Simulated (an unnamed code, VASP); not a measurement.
# One calculation of H2Pt, two programs

```
H Pt
1.0
     2.84989    0.00000    0.00000
    -1.42494    2.46807    0.00000
     0.00000    0.00000    5.48306
H Pt
2 1
Direct
  0.00000 0.00000 0.38185
  0.00000 0.00000 0.61815
  0.00000 0.00000 0.00000
```

Alike in both runs: task relaxation of cell and atoms; functional PBE; k mesh 9 × 9 × 4; occupations gaussian, width 0.1 eV; no spin polarisation.

|  | VASP | unnamed code |
| --- | --- | --- |
| version | VASP 6.6.1 | unnamed code |
| potentials or method | VASP PAW PBE potentials, release 64 (H, Pt) | scalar-relativistic, plane waves, PAW |
| plane-wave cutoff (eV) | 600 | 420 |
| valence electrons in the cell | 12 | 20 |

VASP gave:

```
gap on the k mesh at the Fermi level, each at its own relaxed structure (eV) : none
relaxed volume (Å³/atom)                                                     : 9.46
relaxed cell length with the largest relative difference (Å)                 : 4.480
energy change over the relaxation (meV/atom)                                 : -464
```

**Question.** What did the unnamed code give for the same quantities?

**Answer.** gap on the k mesh at the Fermi level, each at its own relaxed structure (eV): none; relaxed volume (Å³/atom): 9.45; relaxed cell length with the largest relative difference (Å): 4.479; energy change over the relaxation (meV/atom): -462.

A gap of «none» marks a metal or a gap that the smearing closes. The two sets of potentials don't hold the same shells in valence.

Caveats: the volume moved by over 15 %. The runs have no spin-orbit coupling, so splittings on Pt are missing.

How long it took:

- unnamed code: 10 s of wall time on 1 thread of an Arm Neoverse V2, started by `dft run input.yaml --threads 1 --pin off --max-ram 2048MiB --backend cpu --events-out ev --progress --plain --runs-dir out`.

Each run was timed once on a shared host, so it is rough. The unnamed code's time covers its whole relaxation, of 9 steps. The unnamed code was a development build.
